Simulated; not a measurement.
Theory: DFT PBE, scalar-relativistic, plane waves, PAW, and for the lanthanide a 4f-in-core norm-conserving potential. All cells share a 690 eV cutoff and Γ-centred k meshes spaced at most about 0.3 Å⁻¹ (about 0.25 or finer for metals, 2π included). No spin polarisation in the final relaxations.

Temperature and zero-point effects are left out.

Compare these two cells of SmH3, each relaxed at this level.

1. Space group Fm-3m (No. 225), cubic, a = 5.313 Å. Sm is surrounded by 8 H at 2.30 Å and 6 H at 2.66 Å; around H on a site of symmetry -43m lie 4 H at 2.30 Å, 4 Sm at 2.30 Å and 6 H at 2.66 Å; H on a site of symmetry m-3m has 8 H at 2.30 Å and 6 Sm at 2.66 Å.

2. Space group Pm-3n (No. 223), cubic, a = 4.242 Å. Sm has 12 H at 2.37 Å; around H lie 2 H at 2.12 Å, 4 Sm at 2.37 Å and 8 H at 2.60 Å.

Question: Which would you expect to be lower, and how large is the difference?

Answer: Cell 2 is lower, by 11 meV/atom. Cell 1 has the BiF3 (D0_3) type, space group Fm-3m (No. 225), 9.4 Å³/atom and no gap on its mesh; cell 2 has the A15 type, space group Pm-3n (No. 223), 9.5 Å³/atom and a gap of 0.17 eV. Counting H atoms around Sm (those within 1.25 times the shortest such distance or 1.15 times the sum of covalent radii, 1.27 where that leaves under three; a plus sign parts nearer from farther groups), cell 1 has Sm 8+6 and cell 2 has Sm 12. Both come from invented guesses.

Kohn–Sham gaps at this level usually fall short of measured ones. The zero gap of Fm-3m may come from the functional, which often closes small gaps. With hydrogen, zero-point motion can shift such differences by 10 meV/atom or more. With atoms moved at random, Pm-3n came back. Other cells relaxed within their symmetry can be saddle points.

The lanthanide is trivalent by construction, without f bands, f moments or other valences.

Cost: of two of the runs behind this (PBE cell relaxation; inputs of 4 to 8 atoms), the shorter took 44 s of wall time and the longer 49 s, on one thread of Intel Xeon at 2.7 GHz. Launch command: `dft run input.yaml --threads 1 --pin off --max-ram 2560MiB --backend cpu --events-out ev --progress --plain --runs-dir out`. The hosts were shared, and the program was a development build.
